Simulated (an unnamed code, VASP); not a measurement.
K2F in VASP and in the unnamed code

File INCAR:

```
PREC = Accurate
ENCUT = 600
EDIFF = 1E-7
ISMEAR = 0
SIGMA = 0.1
LREAL = F
LASPH = T
NELM = 80
ALGO = Normal
ISIF = 3
LWAVE = F
LCHARG = F
GGA = PE
IBRION = 2
NSW = 90
EDIFFG = -0.04
```

KPOINTS

```
Automatic mesh
0
Gamma
  4 4 4
```

The input POSCAR:

```
K2F
1.0
    4.1948827500      0.0000000000      0.0000000000
    0.0000000000      4.1948827500      0.0000000000
    0.0000000000      0.0000000000      5.2336292300
K F
2 1
Direct
    0.5000000000      0.0000000000      0.5000000000
    0.0000000000      0.5000000000      0.5000000000
    0.0000000000      0.0000000000      0.5000000000
```

Input for the unnamed code:

```yaml
crystal:
  lattice:
    - [4.19488275, 0.0, 0.0]
    - [0.0, 4.19488275, 0.0]
    - [0.0, 0.0, 5.23362923]
  atoms:
    - { symbol: K, position: [0.5, 0.0, 0.5] }
    - { symbol: K, position: [0.0, 0.5, 0.5] }
    - { symbol: F, position: [0.0, 0.0, 0.5] }
basis:
  ecutwfc: 420
kpoints:
  mp_grid: { grid: [4, 4, 4] }
hamiltonian:
  xc: pbe
scf:
  occupations: { method: gaussian, width: 0.1 }
  lower_state_search: "off"
output:
  forces: true
  stress: true
  eigenvalues: true
relax:
  adjacent_minimum: "off"
  f_tol: 0.04
  max_steps: 70
  cell: { stress_tol: 0.4 }
```

Alike in both runs: task relaxation of cell and atoms; functional PBE; k mesh 4 × 4 × 4; occupations gaussian, width 0.1 eV; no spin polarisation.

|  | VASP | unnamed code |
| --- | --- | --- |
| version | VASP 6.6.1 | unnamed code |
| potentials or method | VASP PAW PBE potentials, release 64 (K_sv, F) | scalar-relativistic, plane waves, PAW |
| plane-wave cutoff (eV) | 600 | 420 |
| valence electrons in the cell | 25 | 25 |

The unnamed code gave:

* gap on the k mesh at the Fermi level, each at its own relaxed structure (eV): none
* relaxed volume (Å³/atom): 40.98
* relaxed cell length with the largest relative difference (Å): 5.221
* energy change over the relaxation (meV/atom): -959

Task: What did VASP give for the same quantities?

Result: gap on the k mesh at the Fermi level, each at its own relaxed structure (eV): none; relaxed volume (Å³/atom): 39.78; relaxed cell length with the largest relative difference (Å): 5.155; energy change over the relaxation (meV/atom): -973.

A gap of «none» marks a metal or a gap that the smearing closes.

Caveats: the k mesh is coarse (spacing up to 0.37 Å⁻¹), so the values aren't converged; the volume moved by over 15 %; an odd number of electrons without spin polarisation forces a metal; a magnetic or distorted state may lie lower.

Time and hardware:

- unnamed code: 19 s of wall time on 1 thread of an Arm Neoverse V2, started by `dft run input.yaml --threads 1 --pin off --max-ram 2048MiB --backend cpu --events-out ev --progress --plain --runs-dir out`.

Each time is that of a single run on a shared host, so it is rough. The unnamed code's time covers its whole relaxation, of 12 steps. The unnamed code was a development build.
